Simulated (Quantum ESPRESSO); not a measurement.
# K5Sb2 (R-3m) in Quantum ESPRESSO: reference runs

Reference runs on K5Sb2: the cell as given.

Everything below comes from runs of Quantum ESPRESSO 7.5. Logs are shortened: lines on timing, memory, paths and dates and some standing lists are left out, and cuts for length are marked.

**1. Starting point**

The structure is trigonal, space group R-3m (No. 166). Conventional cell: a = 6.217 Å, b = 6.217 Å, c = 25.586 Å, α = 90.00°, β = 90.00°, γ = 120.00°. K (site symmetry -3m) is surrounded by 8 K at 3.72 to 3.78 Å. K (site symmetry 3m) has 5 K at 3.63 to 3.75 Å and 3 Sb at 3.78 Å as nearest neighbours. K (site symmetry 3m) is surrounded by 4 K at 3.63 to 3.78 Å and 4 Sb at 3.72 to 3.84 Å. Around Sb (site symmetry 3m) lie 1 Sb at 3.43 Å and 7 K at 3.72 to 3.84 Å.

The cell was built by a generator and needn't be a form met in nature.

**2. Single point, PBE**

Input file pw.in:

```
&CONTROL
  calculation = 'scf'
  prefix = 'pwscf'
  outdir = './tmp'
  pseudo_dir = './pseudo'
  tprnfor = .true.
  tstress = .true.
  disk_io = 'nowf'
/
&SYSTEM
  ibrav = 0
  nat = 7
  ntyp = 2
  ecutwfc = 60
  ecutrho = 480
  nbnd = 49
  occupations = 'smearing'
  smearing = 'fd'
  degauss = 0.00367493
/
&ELECTRONS
  conv_thr = 1.4d-09
  electron_maxstep = 120
  mixing_beta = 0.5
/
ATOMIC_SPECIES
K     39.0983 K.pbe-spn-kjpaw_psl.1.0.0.UPF
Sb   121.7600 sb_pbe_v1.4.uspp.F.UPF
CELL_PARAMETERS angstrom
   3.1083520000    1.7946078600    8.5287014800
  -3.1083520000    1.7946078600    8.5287014800
   0.0000000000   -3.5892157200    8.5287014800
ATOMIC_POSITIONS crystal
K      0.5000000000    0.5000000000    0.5000000000
K      0.6454928500    0.6454928500    0.6454928500
K      0.3545071500    0.3545071500    0.3545071500
K      0.7874926300    0.7874926300    0.7874926300
K      0.2125073700    0.2125073700    0.2125073700
Sb     0.9330470000    0.9330470000    0.9330470000
Sb     0.0669530000    0.0669530000    0.0669530000
K_POINTS automatic
5 5 5 0 0 0
```

Potentials or basis: SSSP 1.3 efficiency PBE.

On the command line:

```console
$ OMP_NUM_THREADS=1 pw.x -in pw.in > pw.out
```

pw.out:

```text
This program is part of the open-source Quantum ESPRESSO suite
     for quantum simulation of materials; please cite
         "P. Giannozzi et al., J. Phys.:Condens. Matter 21 395502 (2009);
         "P. Giannozzi et al., J. Phys.:Condens. Matter 29 465901 (2017);
         "P. Giannozzi et al., J. Chem. Phys. 152 154105 (2020);
     in publications or presentations arising from this work. More details at

     file K.pbe-spn-kjpaw_psl.1.0.0.UPF: wavefunction(s)  3S renormalized
     Message from routine setup:
     using ibrav=0 with symmetry is DISCOURAGED, use correct ibrav instead

     G-vector sticks info
     --------------------
     sticks:   dense  smooth     PW     G-vecs:    dense   smooth      PW
     Sum        7379    3693   1049               341969   120883   18247

     Using Slab Decomposition

     bravais-lattice index     =            0
     lattice parameter (alat)  =      17.4860  a.u.
     unit-cell volume          =    1926.3293 (a.u.)^3
     number of atoms/cell      =            7
     number of atomic types    =            2
     number of electrons       =        75.00
     number of Kohn-Sham states=           49
     kinetic-energy cutoff     =      60.0000  Ry
     charge density cutoff     =     480.0000  Ry
     scf convergence threshold =      1.4E-09
     mixing beta               =       0.5000
     number of iterations used =            8  plain     mixing
     Exchange-correlation=  SLA  PW   PBX  PBC
                           (   1   4   3   4   0   0   0)

     celldm(1)=  17.485964  celldm(2)=   0.000000  celldm(3)=   0.000000
     celldm(4)=   0.000000  celldm(5)=   0.000000  celldm(6)=   0.000000

     crystal axes: (cart. coord. in units of alat)
               a(1) = (   0.335923   0.193945   0.921706 )
               a(2) = (  -0.335923   0.193945   0.921706 )
               a(3) = (   0.000000  -0.387890   0.921706 )

     reciprocal axes: (cart. coord. in units 2 pi/alat)
               b(1) = (  1.488437  0.859350  0.361648 )
               b(2) = ( -1.488437  0.859350  0.361648 )
               b(3) = (  0.000000 -1.718699  0.361648 )

     PseudoPot. # 1 for K  read from file:
     K.pbe-spn-kjpaw_psl.1.0.0.UPF
     Pseudo is Projector augmented-wave + core cor, Zval =  9.0
     Generated using "atomic" code by A. Dal Corso  v.5.1
     Shape of augmentation charge: PSQ
     Using radial grid of 1165 points,  6 beta functions with:
                l(1) =   0
                l(2) =   0
                l(3) =   1
                l(4) =   1
                l(5) =   2
                l(6) =   2
     Q(r) pseudized with 0 coefficients

     PseudoPot. # 2 for Sb read from file:
     sb_pbe_v1.4.uspp.F.UPF
     Pseudo is Ultrasoft + core correction, Zval = 15.0
     Generated by new atomic code, or converted to UPF format
     Using radial grid of  891 points,  6 beta functions with:
                l(1) =   0
                l(2) =   0
                l(3) =   1
                l(4) =   1
                l(5) =   2
                l(6) =   2
     Q(r) pseudized with  8 coefficients,  rinner =    1.350   1.350   1.350
                                                       1.350   1.350

     atomic species   valence    mass     pseudopotential
     K                 9.00    39.09830     K ( 1.00)
     Sb               15.00   121.76000     Sb( 1.00)

     12 Sym. Ops., with inversion, found

   Cartesian axes

     site n.     atom                  positions (alat units)
         1        K      tau(   1) = (   0.0000000   0.0000000   1.3825584  )
         2        K      tau(   2) = (  -0.0000000   0.0000000   1.7848631  )
         3        K      tau(   3) = (  -0.0000000   0.0000000   0.9802536  )
         4        K      tau(   4) = (  -0.0000000  -0.0000000   2.1775090  )
         5        K      tau(   5) = (  -0.0000000   0.0000000   0.5876077  )
         6        Sb     tau(   6) = (   0.0000000  -0.0000000   2.5799838  )
         7        Sb     tau(   7) = (  -0.0000000  -0.0000000   0.1851329  )

     number of k points=    19  Fermi-Dirac smearing, width (Ry)=  0.0037
                       cart. coord. in units 2pi/alat
        k(    1) = (   0.0000000   0.0000000   0.0000000), wk =   0.0160000
        k(    2) = (   0.0000000  -0.3437398   0.0723297), wk =   0.0960000
        k(    3) = (   0.0000000  -0.6874797   0.1446594), wk =   0.0960000
        k(    4) = (  -0.2976874  -0.1718699   0.1446594), wk =   0.0960000
        k(    5) = (  -0.2976874  -0.5156098   0.2169890), wk =   0.1920000
        k(    6) = (  -0.2976874   0.8593496  -0.0723297), wk =   0.1920000
[... 11 lines left out ...]
        k(   18) = (  -0.0000000  -0.0000000   0.4339781), wk =   0.0320000
        k(   19) = (   0.0000000   1.3749594   0.1446594), wk =   0.0960000

     Dense  grid:   341969 G-vectors     FFT dimensions: ( 125, 125, 125)

     Smooth grid:   120883 G-vectors     FFT dimensions: (  90,  90,  90)

     Check: negative core charge=   -0.000001

     Initial potential from superposition of free atoms

     starting charge      72.9058, renormalised to      75.0000
     Starting wfcs are   58 randomized atomic wfcs

     Self-consistent Calculation

     iteration #  1     ecut=    60.00 Ry     beta= 0.50
     Davidson diagonalization with overlap
     ethr =  1.00E-02,  avg # of iterations =  7.4

     total energy              =    -934.83059065 Ry
     estimated scf accuracy    <       1.33197379 Ry

     iteration #  2     ecut=    60.00 Ry     beta= 0.50
     Davidson diagonalization with overlap
     ethr =  1.78E-03,  avg # of iterations =  3.4
[... 11 lines left out ...]
     iteration #  4     ecut=    60.00 Ry     beta= 0.50
     Davidson diagonalization with overlap
     ethr =  1.05E-04,  avg # of iterations =  7.4

     total energy              =    -935.10772868 Ry
     estimated scf accuracy    <       0.00262921 Ry

     iteration #  5     ecut=    60.00 Ry     beta= 0.50
     Davidson diagonalization with overlap
     c_bands:  1 eigenvalues not converged
     c_bands:  2 eigenvalues not converged
     c_bands:  1 eigenvalues not converged
     ethr =  3.51E-06,  avg # of iterations = 10.4

     total energy              =    -935.10800518 Ry
     estimated scf accuracy    <       0.00036482 Ry

     iteration #  6     ecut=    60.00 Ry     beta= 0.50
     Davidson diagonalization with overlap
     c_bands:  1 eigenvalues not converged
     ethr =  4.86E-07,  avg # of iterations =  3.9

     total energy              =    -935.10805123 Ry
     estimated scf accuracy    <       0.00001228 Ry

     iteration #  7     ecut=    60.00 Ry     beta= 0.50
     Davidson diagonalization with overlap
     ethr =  1.64E-08,  avg # of iterations =  4.0

     total energy              =    -935.10805610 Ry
     estimated scf accuracy    <       0.00000288 Ry
[... 19 lines left out ...]
     total energy              =    -935.10805686 Ry
     estimated scf accuracy    <          1.9E-09 Ry

     iteration # 11     ecut=    60.00 Ry     beta= 0.50
     Davidson diagonalization with overlap
     ethr =  2.50E-12,  avg # of iterations =  3.1

     End of self-consistent calculation

          k = 0.0000 0.0000 0.0000 ( 15171 PWs)   bands (ev):

   -27.2888 -26.6959 -26.6614 -26.4766 -26.4706 -23.0621 -23.0324 -23.0208
   -23.0208 -23.0125 -23.0125 -22.9275 -22.9275 -22.9267 -22.9267 -10.8129
   -10.7945 -10.7945 -10.2718 -10.2630 -10.2380 -10.2380 -10.0688 -10.0688
    -9.9994  -9.9994  -9.9918  -9.9467  -9.9465  -9.9465  -3.4796  -2.5914
     2.6426   3.7981   3.7981   4.4597   4.4597   5.0023   5.6844   6.9672
     7.2668   7.3871   7.3871   7.4995   7.4995   8.0160   8.0160   8.3645
     8.7800

          k = 0.0000-0.3437 0.0723 ( 15162 PWs)   bands (ev):

   -27.2886 -26.6930 -26.6643 -26.4762 -26.4711 -23.0621 -23.0324 -23.0208
   -23.0208 -23.0125 -23.0125 -22.9275 -22.9275 -22.9267 -22.9267 -10.8144
   -10.7971 -10.7935 -10.2839 -10.2687 -10.2452 -10.2150 -10.0775 -10.0622
    -9.9952  -9.9946  -9.9895  -9.9538  -9.9487  -9.9475  -3.4411  -2.5866
     2.7403   3.3470   3.7886   4.2280   4.4255   5.4918   5.8526   6.7842
     7.1640   7.2472   7.5156   7.6012   7.6963   8.0265   8.1006   8.6625
     9.1534

          k = 0.0000-0.6875 0.1447 ( 15135 PWs)   bands (ev):

   -27.2883 -26.6863 -26.6711 -26.4754 -26.4723 -23.0621 -23.0324 -23.0209
   -23.0208 -23.0125 -23.0124 -22.9275 -22.9275 -22.9267 -22.9267 -10.8172
   -10.8014 -10.7912 -10.2894 -10.2814 -10.2557 -10.1859 -10.0937 -10.0525
   -10.0025  -9.9852  -9.9797  -9.9591  -9.9537  -9.9475  -3.3794  -2.5782
     2.8274   3.0419   3.7743   3.9909   4.3723   5.3504   6.1852   6.3641
     7.0042   7.5887   7.9273   8.0369   8.2124   8.3294   8.5161   8.9527
     9.0765

          k =-0.2977-0.1719 0.1447 ( 15140 PWs)   bands (ev):
[... 11 lines left out ...]
   -27.2884 -26.6880 -26.6694 -26.4756 -26.4720 -23.0621 -23.0324 -23.0209
   -23.0208 -23.0125 -23.0124 -22.9275 -22.9275 -22.9267 -22.9267 -10.8160
   -10.7990 -10.7938 -10.2948 -10.2707 -10.2580 -10.1858 -10.0950 -10.0523
   -10.0006  -9.9920  -9.9846  -9.9553  -9.9510  -9.9455  -3.3861  -2.5883
     2.9309   3.1217   3.6521   3.9852   4.2933   5.2626   6.4135   6.8728
     6.9456   7.3670   7.6840   7.7696   7.9776   8.2077   8.4915   8.8339
     8.9846

          k =-0.2977 0.8593-0.0723 ( 15099 PWs)   bands (ev):

   -27.2882 -26.6822 -26.6752 -26.4747 -26.4731 -23.0621 -23.0324 -23.0208
   -23.0208 -23.0125 -23.0124 -22.9275 -22.9275 -22.9267 -22.9267 -10.8170
   -10.8001 -10.7941 -10.2913 -10.2809 -10.2672 -10.1595 -10.1150 -10.0463
   -10.0061  -9.9880  -9.9831  -9.9527  -9.9494  -9.9483  -3.3607  -2.5767
     2.9279   3.1214   3.5152   3.9504   4.1303   5.3738   6.2250   6.8213
     7.2345   7.6151   7.7713   7.9911   8.1889   8.3512   8.5244   8.9509
     8.9865

          k =-0.2977 0.5156 0.0000 ( 15135 PWs)   bands (ev):
[... 31 lines left out ...]
   -27.2888 -26.6960 -26.6614 -26.4767 -26.4704 -23.0621 -23.0324 -23.0209
   -23.0209 -23.0125 -23.0125 -22.9275 -22.9275 -22.9267 -22.9267 -10.8122
   -10.7946 -10.7946 -10.2819 -10.2529 -10.2376 -10.2376 -10.0689 -10.0689
   -10.0004 -10.0004  -9.9871  -9.9524  -9.9457  -9.9457  -3.4628  -2.6178
     2.7836   3.7878   3.7878   4.4821   4.4821   4.6839   5.7145   6.6890
     7.2994   7.2994   7.5530   7.5530   7.9150   7.9444   7.9444   8.1260
     9.0739

          k = 0.0000-0.3437 0.2893 ( 15142 PWs)   bands (ev):

   -27.2886 -26.6931 -26.6643 -26.4764 -26.4710 -23.0621 -23.0324 -23.0209
   -23.0208 -23.0125 -23.0124 -22.9275 -22.9275 -22.9267 -22.9267 -10.8136
   -10.7972 -10.7936 -10.2938 -10.2574 -10.2446 -10.2157 -10.0773 -10.0623
    -9.9977  -9.9962  -9.9857  -9.9584  -9.9473  -9.9461  -3.4214  -2.6173
     2.9453   3.3091   3.7761   4.1801   4.4507   4.9474   6.2045   6.6317
     7.1190   7.2582   7.4562   7.7011   7.7474   8.1526   8.1544   8.6765
     9.0698

          k =-0.0000 1.0312 0.0000 ( 15130 PWs)   bands (ev):
[... 41 lines left out ...]
   -27.2882 -26.6823 -26.6751 -26.4746 -26.4732 -23.0621 -23.0324 -23.0209
   -23.0208 -23.0124 -23.0124 -22.9275 -22.9275 -22.9267 -22.9267 -10.8165
   -10.8003 -10.7942 -10.2972 -10.2741 -10.2665 -10.1617 -10.1133 -10.0465
   -10.0099  -9.9878  -9.9845  -9.9533  -9.9474  -9.9460  -3.3570  -2.5824
     2.9441   3.2486   3.4784   3.7552   4.1896   5.3382   6.2438   6.8389
     7.2886   7.6851   7.7856   8.0338   8.2020   8.2967   8.5373   8.8136
     8.8721

          k = 0.8931 0.5156-0.2170 ( 15108 PWs)   bands (ev):

   -27.2883 -26.6864 -26.6710 -26.4754 -26.4723 -23.0621 -23.0324 -23.0209
   -23.0208 -23.0124 -23.0124 -22.9275 -22.9275 -22.9267 -22.9267 -10.8159
   -10.8017 -10.7917 -10.3037 -10.2628 -10.2549 -10.1895 -10.0918 -10.0529
   -10.0102  -9.9899  -9.9843  -9.9548  -9.9482  -9.9443  -3.3639  -2.6019
     2.9285   3.2776   3.6215   3.7718   4.3847   5.1003   5.9791   6.9284
     7.1775   7.6617   7.7194   8.0593   8.2410   8.2948   8.4768   8.7670
     9.0145

          k =-0.0000-0.0000 0.4340 ( 15121 PWs)   bands (ev):

   -27.2888 -26.6961 -26.6613 -26.4769 -26.4703 -23.0620 -23.0324 -23.0209
   -23.0209 -23.0124 -23.0124 -22.9275 -22.9275 -22.9267 -22.9267 -10.8111
   -10.7947 -10.7947 -10.2920 -10.2424 -10.2368 -10.2368 -10.0691 -10.0691
   -10.0019 -10.0019  -9.9783  -9.9633  -9.9446  -9.9446  -3.4337  -2.6623
     3.1093   3.7723   3.7723   4.1767   4.5180   4.5180   5.5743   6.7497
     7.2001   7.2001   7.5969   7.5969   7.8560   7.8560   7.9606   8.7782
     9.1882

          k = 0.0000 1.3750 0.1447 ( 15132 PWs)   bands (ev):

   -27.2886 -26.6932 -26.6642 -26.4765 -26.4708 -23.0620 -23.0324 -23.0209
   -23.0208 -23.0124 -23.0124 -22.9275 -22.9275 -22.9267 -22.9267 -10.8128
   -10.7974 -10.7937 -10.3004 -10.2485 -10.2441 -10.2169 -10.0771 -10.0625
    -9.9998  -9.9966  -9.9879  -9.9589  -9.9472  -9.9437  -3.4030  -2.6449
     3.1436   3.4408   3.7694   3.8382   4.4688   4.7764   6.1859   6.6767
     7.2374   7.2643   7.3668   7.6712   7.7755   8.0511   8.4401   8.6431
     9.1718

     the Fermi energy is     5.2443 ev

!    total energy              =    -935.10805686 Ry
     estimated scf accuracy    <          3.8E-10 Ry
     smearing contrib. (-TS)   =      -0.00210369 Ry
     internal energy E=F+TS    =    -935.10595318 Ry

     The total energy is F=E-TS. E is the sum of the following terms:
     one-electron contribution =    -343.51704974 Ry
     hartree contribution      =     195.85667871 Ry
     xc contribution           =    -144.24275460 Ry
     ewald contribution        =    -366.10971685 Ry
     one-center paw contrib.   =    -277.09311070 Ry

     convergence has been achieved in  11 iterations

     Forces acting on atoms (cartesian axes, Ry/au):

     atom    1 type  1   force =     0.00000000    0.00000000   -0.00000000
     atom    2 type  1   force =     0.00000000   -0.00000000    0.00055328
     atom    3 type  1   force =    -0.00000000    0.00000000   -0.00055328
     atom    4 type  1   force =    -0.00000000   -0.00000000   -0.00111208
     atom    5 type  1   force =     0.00000000    0.00000000    0.00111208
     atom    6 type  2   force =     0.00000000   -0.00000000   -0.00917289
     atom    7 type  2   force =     0.00000000    0.00000000    0.00917289

     Total force =     0.013091     Total SCF correction =     0.000104

     Computing stress (Cartesian axis) and pressure

          total   stress  (Ry/bohr**3)                   (kbar)     P=       -5.37
  -0.00007812  -0.00000000   0.00000000          -11.49       -0.00        0.00
   0.00000000  -0.00007812  -0.00000000            0.00      -11.49       -0.00
   0.00000000   0.00000000   0.00004680            0.00        0.00        6.89

=------------------------------------------------------------------------------=
   JOB DONE.
=------------------------------------------------------------------------------=
```

Wall time 4.7 min (1 thread of AMD EPYC 9R45 (Zen 5), shared host); peak memory 1.5 GiB.

What came out:

* Free energy: -12722.7933 eV
* Pressure: -0.5 GPa
* Largest force: 0.236 eV/Å
* Band gap on the k mesh: none (metal or under the smearing width)

Forces in eV/Å, atoms in the order of the input:
```
K    0.000  0.000  0.000
K    0.000  0.000  0.014
K    0.000  0.000 -0.014
K    0.000  0.000 -0.029
K    0.000  0.000  0.029
Sb   0.000  0.000 -0.236
Sb   0.000  0.000  0.236
```

Levels at points of the mesh, in eV from the Fermi level:
```
           k point  band 36  band 37  band 38  band 39  band 40  band 41
(0.00, 0.00, 0.00)    -0.78    -0.78    -0.24     0.44     1.72     2.02
```

The run has no spin-orbit coupling, so splittings on Sb are missing.
